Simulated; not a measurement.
SnS in the rocksalt structure was relaxed with 5 functionals in a plane-wave code, cell and atoms free, the symmetry of the start kept (meshes: PBE 8×8×8, r2SCAN 8×8×8, PBEsol 8×8×8, LDA 8×8×8, HSE06 6×6×6). Computed, not measured; no magnetism was allowed, and whether the structure is a known phase isn't checked.

The r2SCAN result:
```cif
data_structure
_symmetry_space_group_name_H-M 'Fm-3m'
_symmetry_Int_Tables_number 225
_cell_length_a 5.8071
_cell_length_b 5.8071
_cell_length_c 5.8071
_cell_angle_alpha 90.000
_cell_angle_beta 90.000
_cell_angle_gamma 90.000
_cell_volume 195.83
loop_
_atom_site_label
_atom_site_type_symbol
_atom_site_symmetry_multiplicity
_atom_site_Wyckoff_symbol
_atom_site_fract_x
_atom_site_fract_y
_atom_site_fract_z
_atom_site_occupancy
Sn1 Sn 4 a 0.00000 0.00000 0.00000 1
S1 S 4 b 0.50000 0.00000 0.00000 1
```

Space group Fm-3m (No. 225), cubic; a = 5.807 Å in the conventional setting, 24.48 Å³ an atom. Around Sn lie 6 S at 2.90 Å; around S lie 6 Sn at 2.90 Å.

Problem. How does the cell change with PBEsol?

Solution. a = 5.740 Å; the volume differs by -3.5 % from r2SCAN's. Sn is surrounded by 6 S at 2.87 Å; S is surrounded by 6 Sn at 2.87 Å.

Problem. What lattice does LDA give?

Solution. a = 5.690 Å; the volume differs by -5.9 % from r2SCAN's. Sn is surrounded by 6 S at 2.84 Å; S is surrounded by 6 Sn at 2.84 Å.

Problem. Held at the r2SCAN cell, what mean stress do LDA and PBE find, and does its sign point to their own minimum?

Solution. Yes. LDA -3.56 GPa, and its relaxed volume is -5.9 % from r2SCAN's; PBE +1.08 GPa, and its relaxed volume is +1.9 % from r2SCAN's. Compression counts positive, so a positive stress asks for a larger cell.

Wall-clock times with 2 atoms in the input: LDA single point, 0.8 s; PBE band structure, 1.1 s; LDA relaxation, 2.6 s; PBEsol relaxation, 2.8 s; PBE relaxation, 4.2 s; r2SCAN relaxation, 6.6 s; HSE06 relaxation, 59 s. They ran on 2 threads of Arm Neoverse V2. Launch command: `dft run input.yaml --threads 2 --pin off --max-ram 2211MiB --backend cpu --events-out ev --progress --plain --runs-dir out`. Each time covers all that its run computed. The hosts were shared with other jobs. The program was a development build.
